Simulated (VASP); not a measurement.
K2ReBr5 (a cell with a defect):

```
Re Br K
1.0
    -0.01777    5.27184    5.25306
     5.25147    0.00542    5.22988
     5.27120    5.26839   -0.01432
Re Br K
1 5 2
Direct
  0.98517 0.00326 0.95460
  0.77309 0.22887 0.21886
  0.25904 0.77747 0.75957
  0.75216 0.20269 0.76949
  0.31245 0.21505 0.75267
  0.76915 0.77713 0.17329
  0.22260 0.24882 0.27536
  0.81865 0.73458 0.70344
```

The cell was built by a generator and needn't be a form met in nature.

Base run:

* Program: VASP 6.6.1
* Functional: PBE
* Potentials or basis: VASP PAW PBE potentials, release 64 (Re, Br, K_sv)
* Cutoff: 520 eV
* k mesh: 3 × 3 × 3, shifted
* Occupations: methfessel-paxton, width 0.1447 eV
* Spin: collinear spin, typed start
* Starting moments: [1.0, 0.0, 0.0, 0.0, 0.0, 0.0, 0.0, 0.0] μB

Its results: band gap on the k mesh none (metal or under the smearing width); pressure 4.1 GPa; largest force 6.313 eV/Å.

Q: The run is repeated on the same cell with these changes: spin from collinear spin, typed start to no spin polarisation; further incar settings from ALGO = Normal; EDIFF = 1e-06; NBANDS = 44 to ALGO = Fast; EDIFF = 1e-06; NBANDS = 40. What comes out?

A: Band gap on the k mesh none (metal or under the smearing width); pressure 3.7 GPa; largest force 6.001 eV/Å.

Not every run made on this cell is shown here.

Time and hardware: of two timed runs behind this (PBE single point; inputs of 8 atoms), the shorter took 16 min of wall time and the longer 21 min, on one MPI rank of AMD EPYC 7R13 (Zen 3) or Intel Xeon Platinum 8559C (Emerald Rapids). Launch command: `mpirun -np 1 vasp_std > vasp.out`. The hosts were shared with other jobs.
